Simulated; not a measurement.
# Cu started on a Si site in chalcopyrite CdSiP2, 64 atoms, charge 0

All numbers come from an electronic-structure code (PAW, plane waves, no spin–orbit coupling) at the single k point (¼, ¼, ¼) without its symmetry partners. The atoms were relaxed with PBEsol in a fixed cell; other functionals are single points on those atoms unless said otherwise. The valence top and gap of the host come from its small cell on a dense mesh, with the band extrema sought between the mesh points, lined up by the mean potential, PBEsol gap 1.24 eV, r²SCAN gap 1.59 eV.

Relaxed structure:

```yaml
crystal:
  lattice:
    - [11.28946, -0.00006, -0.00003]
    - [-0.00006, 11.28946, -0.00003]
    - [-0.00003, -0.00003, 10.50063]
  atoms:
    - { symbol: Cd, position: [0.99975, 0.00025, 0.00119] }
    - { symbol: Cd, position: [0.99895, 0.49860, 0.99726] }
    - { symbol: Cd, position: [0.49916, 0.00006, 0.00462] }
    - { symbol: Cd, position: [0.50000, 0.50027, 0.00175] }
    - { symbol: Cd, position: [0.00046, 0.24964, 0.25245] }
    - { symbol: Cd, position: [0.99911, 0.74927, 0.25211] }
    - { symbol: Cd, position: [0.50129, 0.25272, 0.24906] }
    - { symbol: Cd, position: [0.49977, 0.74837, 0.25197] }
    - { symbol: Cd, position: [0.25136, 0.00023, 0.74805] }
    - { symbol: Cd, position: [0.25267, 0.50091, 0.75256] }
    - { symbol: Cd, position: [0.74989, 0.00071, 0.75087] }
    - { symbol: Cd, position: [0.75009, 0.50481, 0.75154] }
    - { symbol: Cd, position: [0.25214, 0.25008, 0.50208] }
    - { symbol: Cd, position: [0.25290, 0.74774, 0.49626] }
    - { symbol: Cd, position: [0.74733, 0.25435, 0.49735] }
    - { symbol: Cd, position: [0.74972, 0.74624, 0.50969] }
    - { symbol: Si, position: [0.99944, 0.00008, 0.49970] }
    - { symbol: Si, position: [0.00109, 0.49966, 0.49840] }
    - { symbol: Si, position: [0.49924, 0.00009, 0.49936] }
    - { symbol: Si, position: [0.25009, 0.00083, 0.25052] }
    - { symbol: Si, position: [0.24697, 0.50269, 0.24499] }
    - { symbol: Si, position: [0.74986, 0.99869, 0.25101] }
    - { symbol: Si, position: [0.74852, 0.49817, 0.25173] }
    - { symbol: Si, position: [0.25084, 0.24990, 0.99864] }
    - { symbol: Si, position: [0.24941, 0.74929, 0.99780] }
    - { symbol: Si, position: [0.75054, 0.25007, 0.99953] }
    - { symbol: Si, position: [0.75062, 0.75125, 0.99987] }
    - { symbol: Si, position: [0.99872, 0.25006, 0.74591] }
    - { symbol: Si, position: [0.00246, 0.75091, 0.74899] }
    - { symbol: Si, position: [0.50032, 0.25122, 0.74852] }
    - { symbol: Si, position: [0.50531, 0.75166, 0.75013] }
    - { symbol: Cu, position: [0.49582, 0.50540, 0.50205] }
    - { symbol: P, position: [0.14581, 0.12519, 0.12475] }
    - { symbol: P, position: [0.14143, 0.62560, 0.12037] }
    - { symbol: P, position: [0.64654, 0.12422, 0.12538] }
    - { symbol: P, position: [0.64700, 0.62476, 0.12559] }
    - { symbol: P, position: [0.10379, 0.12434, 0.62292] }
    - { symbol: P, position: [0.10575, 0.62325, 0.62433] }
    - { symbol: P, position: [0.60379, 0.12520, 0.62302] }
    - { symbol: P, position: [0.59884, 0.62191, 0.62780] }
    - { symbol: P, position: [0.35182, 0.37469, 0.12326] }
    - { symbol: P, position: [0.35239, 0.87288, 0.12631] }
    - { symbol: P, position: [0.85447, 0.37379, 0.12502] }
    - { symbol: P, position: [0.85421, 0.87427, 0.12564] }
    - { symbol: P, position: [0.37512, 0.10460, 0.37288] }
    - { symbol: P, position: [0.37220, 0.59741, 0.37101] }
    - { symbol: P, position: [0.87335, 0.10379, 0.37562] }
    - { symbol: P, position: [0.87292, 0.60320, 0.37626] }
    - { symbol: P, position: [0.12671, 0.39617, 0.37464] }
    - { symbol: P, position: [0.12445, 0.89593, 0.37528] }
    - { symbol: P, position: [0.61949, 0.39798, 0.37420] }
    - { symbol: P, position: [0.62472, 0.89330, 0.37769] }
    - { symbol: P, position: [0.12360, 0.35242, 0.87218] }
    - { symbol: P, position: [0.12527, 0.85552, 0.87389] }
    - { symbol: P, position: [0.62440, 0.35402, 0.87479] }
    - { symbol: P, position: [0.62433, 0.85721, 0.87861] }
    - { symbol: P, position: [0.39527, 0.37470, 0.62467] }
    - { symbol: P, position: [0.39680, 0.87344, 0.62390] }
    - { symbol: P, position: [0.89428, 0.37672, 0.62436] }
    - { symbol: P, position: [0.89714, 0.87543, 0.62604] }
    - { symbol: P, position: [0.37531, 0.14451, 0.87529] }
    - { symbol: P, position: [0.37723, 0.64768, 0.87511] }
    - { symbol: P, position: [0.87565, 0.14622, 0.87467] }
    - { symbol: P, position: [0.87673, 0.64837, 0.87580] }
```

Chemical potentials μ are those of reference phases of the elements at zero temperature by the same functional (the usual solids, diamond for C, grey Sn, and the molecules H2, N2, O2, F2, Cl2, Br2 and S8).

| functional | E(defect) − E(host) − Σ nμ + q·E_VBM (eV) | monopole (eV) | alignment (eV) | formation energy at E_F = VBM (eV) | moment (μB) | wall time, shared host |
| --- | --- | --- | --- | --- | --- | --- |
| PBEsol | 2.43 | 0.00 | 0.00 | 2.43 | 1.0 | 6.6 s on NVIDIA GB200 (relaxation) |

Task: Estimate the formation energy and moment that r²SCAN gives on these atoms.

Result: 2.62 eV at E_F = VBM, moment 1.0 μB.

r²SCAN one-electron levels near the gap (the ten most localised at most), from the host's valence top:

| level (eV) | spin | filling | atoms sharing it | element of the atom with most weight |
| --- | --- | --- | --- | --- |
| -0.28 | down | 1.00 | 40.4 | spread |
| -0.18 | up | 1.00 | 30.8 | spread |
| -0.15 | down | 1.00 | 31.7 | spread |
| -0.10 | up | 1.00 | 16.1 | P |
| -0.05 | down | 1.00 | 14.4 | P |
| 0.04 | up | 1.00 | 17.4 | P |
| 0.24 | up | 0.00 | 16.5 | P |
| 0.29 | down | 0.00 | 15.4 | Cu |
| 0.39 | down | 0.00 | 11.2 | P |

The charge may sit partly in a band of the host, at the cell's one k point and not at the band edge; then the formation energy is too high and the charge correction doesn't apply as it stands.

All elements are taken at their own reference at once; growth conditions shift these energies, within the limits that competing phases set.

One k point and a cell of this size can leave errors of several tenths of an eV in such numbers.
